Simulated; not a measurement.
**Is this LiBH4 structure a true minimum?**

It was reached by relaxing an invented guess, and it needn't be the stable form of this composition.

Method: DFT PBE, scalar-relativistic, plane waves, PAW. Settings: cutoff 420 eV, Γ-centred mesh 4×4×4 on the computed 24-atom cell, Gaussian smearing of 0.02 eV; no spin polarisation.

The cell below (24 atoms, space group I-43m (No. 217)) is relaxed within its symmetry.

```yaml
crystal:
  lattice:
    - [-4.50306, 4.50306, 4.50306]
    - [4.50306, -4.50306, 4.50306]
    - [4.50306, 4.50306, -4.50306]
  atoms:
    - { symbol: Li, position: [0.28090, 0.00000, 0.00000] }
    - { symbol: Li, position: [0.71910, 0.71910, 0.71910] }
    - { symbol: Li, position: [0.00000, 0.28090, 0.00000] }
    - { symbol: Li, position: [0.00000, 0.00000, 0.28090] }
    - { symbol: B, position: [0.00000, 0.66748, 0.00000] }
    - { symbol: B, position: [0.33252, 0.33252, 0.33252] }
    - { symbol: B, position: [0.66748, 0.00000, 0.00000] }
    - { symbol: B, position: [0.00000, 0.00000, 0.66748] }
    - { symbol: H, position: [0.16015, 0.76193, 0.00000] }
    - { symbol: H, position: [0.39822, 0.23807, 0.23807] }
    - { symbol: H, position: [0.51149, 0.00000, 0.00000] }
    - { symbol: H, position: [0.16015, 0.00000, 0.76193] }
    - { symbol: H, position: [0.83985, 0.60178, 0.83985] }
    - { symbol: H, position: [0.48851, 0.48851, 0.48851] }
    - { symbol: H, position: [0.60178, 0.83985, 0.83985] }
    - { symbol: H, position: [0.83985, 0.83985, 0.60178] }
    - { symbol: H, position: [0.00000, 0.51149, 0.00000] }
    - { symbol: H, position: [0.23807, 0.39822, 0.23807] }
    - { symbol: H, position: [0.76193, 0.16015, 0.00000] }
    - { symbol: H, position: [0.00000, 0.16015, 0.76193] }
    - { symbol: H, position: [0.00000, 0.76193, 0.16015] }
    - { symbol: H, position: [0.23807, 0.23807, 0.39822] }
    - { symbol: H, position: [0.76193, 0.00000, 0.16015] }
    - { symbol: H, position: [0.00000, 0.00000, 0.51149] }
```

For the test it was strained at random (σ = 1.5 % a component), the atoms were moved at random (σ = 0.05 Å), and all was relaxed again on a coarse 2×2×2 mesh (in the run’s order of axes) with 0.10 eV smearing, with no symmetry imposed.

Task: Is the structure stable against such a distortion?

Result: It doesn't return. The energy falls by 59 meV/atom on that mesh, the volume changes by -28.5 %, and the end has space group P1 (No. 1) at a loose tolerance. Relaxed again on a 4×4×4 mesh with 0.02 eV smearing, the new structure lies 59 meV/atom below the first (mesh in the axes of the run's cell; the cell below is made exact in the group named). Space group P1 (No. 1), triclinic, a = 6.835 Å, b = 6.896 Å, c = 6.907 Å, α = 110.0°, β = 105.1°, γ = 110.7°. Li on its first site is surrounded by 3 H at 1.91–1.93 Å, 3 H at 2.05–2.09 Å, 1 H at 2.21 Å and 3 B at 2.42–2.46 Å; Li on its second site is surrounded by 7 H at 1.90–2.21 Å and 2 B at 2.29–2.39 Å; B on its first site is surrounded by 4 H at 1.22–1.23 Å, 1 Li at 2.31 Å and 2 Li at 2.46–2.48 Å; H on its first site is surrounded by 1 B at 1.22 Å and 1 Li at 1.92 Å; 20 more sites not described.

```cif
data_structure
_symmetry_space_group_name_H-M 'P1'
_symmetry_Int_Tables_number 1
_cell_length_a 6.8350
_cell_length_b 6.8960
_cell_length_c 6.9072
_cell_angle_alpha 109.984
_cell_angle_beta 105.133
_cell_angle_gamma 110.680
_cell_volume 257.86
loop_
_atom_site_label
_atom_site_type_symbol
_atom_site_symmetry_multiplicity
_atom_site_Wyckoff_symbol
_atom_site_fract_x
_atom_site_fract_y
_atom_site_fract_z
_atom_site_occupancy
Li1 Li 1 a 0.76085 0.75048 0.76178 1
Li2 Li 1 a 0.06336 0.32897 0.98560 1
Li3 Li 1 a 0.32813 0.99308 0.07560 1
Li4 Li 1 a 0.00747 0.12017 0.36196 1
B1 B 1 a 0.64335 0.97048 0.02874 1
B2 B 1 a 0.99082 0.62135 0.96182 1
B3 B 1 a 0.34682 0.35961 0.32918 1
B4 B 1 a 0.98353 0.00778 0.64245 1
H1 H 1 a 0.55739 0.75748 0.90781 1
H2 H 1 a 0.84494 0.51157 0.76294 1
H3 H 1 a 0.53814 0.53089 0.45099 1
H4 H 1 a 0.82520 0.02392 0.68718 1
H5 H 1 a 0.84453 0.07499 0.05749 1
H6 H 1 a 0.92822 0.52315 0.06896 1
H7 H 1 a 0.19763 0.41455 0.34847 1
H8 H 1 a 0.13738 0.20679 0.70445 1
H9 H 1 a 0.53810 0.05064 0.93857 1
H10 H 1 a 0.17592 0.63583 0.96281 1
H11 H 1 a 0.32830 0.29554 0.13245 1
H12 H 1 a 0.06844 0.91833 0.73965 1
H13 H 1 a 0.64306 0.00516 0.21571 1
H14 H 1 a 0.01685 0.82078 0.05955 1
H15 H 1 a 0.33057 0.20057 0.37834 1
H16 H 1 a 0.90101 0.87790 0.43748 1
```

Wall times with 24 atoms in the input, where recorded: PBE single point, 2.8 s; PBE cell relaxation (3 runs), 79 s to 3.4 min each. They ran on one thread of Arm Neoverse V1. Launch command: `dft run input.yaml --threads 1 --pin off --max-ram 2560MiB --backend cpu --events-out ev --progress --plain --runs-dir out`. This isn't a like-for-like benchmark. The hosts were shared with other jobs. The program was a development build.
